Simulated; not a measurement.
Two states of Cu₂SO₅

```yaml
crystal:
  lattice:
    - [4.85931, 3.28899, 0.00704]
    - [4.82997, -3.24547, -0.02442]
    - [-0.62168, -3.30215, -6.63998]
  atoms:
    - { symbol: Cu, position: [0.48266, 0.01237, 0.99842] }
    - { symbol: Cu, position: [0.02592, 0.49482, 0.98741] }
    - { symbol: Cu, position: [0.82835, 0.10805, 0.76864] }
    - { symbol: Cu, position: [0.17048, 0.91363, 0.23977] }
    - { symbol: S, position: [0.29341, 0.61816, 0.69498] }
    - { symbol: S, position: [0.69573, 0.37996, 0.30517] }
    - { symbol: O, position: [0.47416, 0.72670, 0.76501] }
    - { symbol: O, position: [0.48741, 0.29013, 0.21853] }
    - { symbol: O, position: [0.79093, 0.36370, 0.50971] }
    - { symbol: O, position: [0.15005, 0.71087, 0.41721] }
    - { symbol: O, position: [0.11021, 0.14921, 0.95076] }
    - { symbol: O, position: [0.89069, 0.85349, 0.04524] }
    - { symbol: O, position: [0.44475, 0.27868, 0.75307] }
    - { symbol: O, position: [0.98624, 0.28936, 0.28673] }
    - { symbol: O, position: [0.58510, 0.67071, 0.24893] }
    - { symbol: O, position: [0.01576, 0.70237, 0.73714] }
```

Level: PBE, with U_eff = 6.97 eV on Cu d (all-electron-ortho-atomic projectors); 420 eV; 4×4×3 (shifted by 0, 0.5, 0 steps) mesh; cold occupations (width 0.0589 eV); the program, fixed geometry.

State A: Cu1 up, Cu2 down, Cu3 down, Cu4 up (collinear spin). State B: Cu1 up, Cu2 up, Cu3 down, Cu4 down (collinear spin).

Problem. Which state is lower, and how do they differ?

Solution. They are level within 1 meV an atom.

```tsv
state	free energy (meV/atom)	largest moment in a small sphere (μB)	net moment (μB/cell)	gap on mesh (eV)	pressure (GPa)	largest force (eV/Å)
A	0.6	0.61	0.00	0.90	-3.7	8.50
B	0.0	0.61	0.00	0.86	-3.7	8.54
```

Origin: a strained cell with displaced atoms, so it need not be a known compound. Caveats: an odd or shifted mesh can miss the band edges, so this level's true gap may be smaller; atoms or cell far from equilibrium.

Of two timed runs behind this (inputs of 16 atoms), the shorter took 39 s of wall time and the longer 42 s, on 2 threads of Intel Xeon 6975P-C (Granite Rapids). Launch command: `dft run input.yaml --threads 2 --pin off --max-ram 5120MiB --backend cpu --events-out ev --progress --plain --runs-dir out`. The hosts were shared, so the times are rough. The program was a development build.
